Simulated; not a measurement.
# Hg, settings compared

The command:

```bash
dft run input.yaml --threads 1 --pin off --max-ram 2560MiB --backend cpu --events-out ev --progress --plain --runs-dir out
```

The input file (plane waves):

```yaml
crystal:
  lattice:
    - [4.073755, 0.0, 0.0]
    - [-0.051111, 8.135034, 0.0]
    - [-1.8159, -3.922572, 8.978254]
  atoms:
    - { symbol: Hg, position: [0.24814, 0.15961, 0.98078] }
kpoints:
  mp_grid: { grid: [5, 3, 2], shift: [0.0, 0.0, 0.0] }
magnetization:
  spin_polarized: false
scf:
  occupations: { method: fermi_dirac, width: 0.1105 }
hamiltonian:
  pseudopotentials: { kind: paw }
  xc: r2scan
basis:
  ecutwfc: 500
output:
  forces: true
  stress: true
  eigenvalues: true
```

Origin of the cell: a known structure type with other elements, at an estimated volume, so it need not be a known compound.

Output of this run (shortened):

```
SCF iter   1: F=—  HF=-13827.407552 eV  Δρ=2.36e-3  dr2=2.08e-2  dr2_τ=1.39e-3
SCF iter   2: F=—  HF=-13827.399631 eV  Δρ=8.61e-4  dr2=9.55e-4  dr2_τ=7.20e-4
SCF iter   3: F=—  HF=-13827.399759 eV  Δρ=3.48e-4  dr2=1.77e-4  dr2_τ=9.05e-6
SCF iter   4: F=—  HF=-13827.399902 eV  Δρ=3.25e-5  dr2=2.92e-6  dr2_τ=3.79e-7
SCF iter   5: F=—  HF=-13827.399953 eV  Δρ=8.07e-6  dr2=1.59e-7  dr2_τ=2.49e-8
SCF iter   6: F=-13827.399953 eV  HF=-13827.399953 eV  Δρ=7.22e-7  dr2=1.36e-9  dr2_τ=1.17e-10
SCF 1 converged in 6 iterations: F = -13827.399953 eV  dr2 = 1.36e-9
SCF converged after 6 iterations
Free energy (F): -13827.399953 eV
Harris-Foulkes:  -13827.399953 eV  (|F-HF|=3.67e-9)
Internal energy: -13827.399953 eV  (E = F + TS)
E sigma→0 (E₀):  -13827.399953 eV
Fermi energy:    -2.594853 eV
--- Per-component energies (eV) ---
  E_band       = -737.973097
  E_kinetic    = 605.877945
  E_local      = -6029.204867  (includes V_loc(G=0)·N_el)
  E_nonlocal   = 74.814769
  E_hartree    = 2672.542109
  E_xc         = -207.129682
  E_vxc        = -290.438274  (∫ρ·V_xc dr)
  E_paw        = -9973.866128  (= ΣΔE_a)
  E_vpaw       = -465.972428  (= ΣTr[D̂ρ^β])
  E_aug_tail   = 0.000383  (compensation charges beyond the density's cutoff)
  E_vtau       = 21.868365  (kinetic-family band-sum trace: ∫τ·v_τ [+ j·A + Jᵃ·Aᵃ] dr)
  E_ewald      = -970.285554
  E_core_change = -0.148928  (= ΣΔE_core)
  E_smearing   = -0.000000  (= −TS)
  Σ components = -13827.399953   (vs F -13827.399953, Δ=0.00e0)
--- Forces (eV/Å), atoms counted from 1 ---
  atom   1  Hg     0.000000     0.000000     0.000000
  max |Σ_I F_I| component: 0.00e0 eV/Å
--- Stress (GPa, compression-positive) ---
       -0.126187       0.000002      -0.000003
        0.000002      -0.000336      -0.000000
       -0.000003      -0.000000      -0.000028
  P = ⅓ Tr σ = -0.0422 GPa (-0.422 kbar)
```

The same input was run again with these changes:

1. `hamiltonian.xc` r2scan → hf; `crystal.symmetry` default → { detect: false }
2. `basis.ecutrho_ratio` default → 4
3. `basis.ecutwfc` 500 → "58.8 Ry"; `kpoints.mp_grid.shift` [0.0, 0.0, 0.0] → [0.5, 0.5, 0.5]
4. `hamiltonian.pseudopotentials` { kind: paw } → { kind: nc, accuracy: standard }; `crystal.symmetry` default → { detect: false }

```
 run          end  SCF iterations  P (GPa)  max force component (eV/Å)  moment (μB)  ΔE(σ→0) (meV/atom)
base    converged               6    -0.04                       0.000            –                   0
   1  cut by time              11        –                           –            –                   –
   2    converged               6    -0.04                       0.000            –                0.00
   3    converged               6    -0.04                       0.000            –               -1.08
   4    converged               7    -0.05                       0.000            –                   –
```

Energies are compared only where functional, datasets, charge and starting cell are the same.

Caveats of the base run: no spin-orbit coupling, though heavy elements are present.

Run 4: the cutoff lies below the datasets' advice; the norm-conserving files were made for PBE, not for this functional.

The base run took 18 s on 1 thread of Arm Neoverse V1, on a shared host, peak memory 0.95 GiB, from the program's own first density.
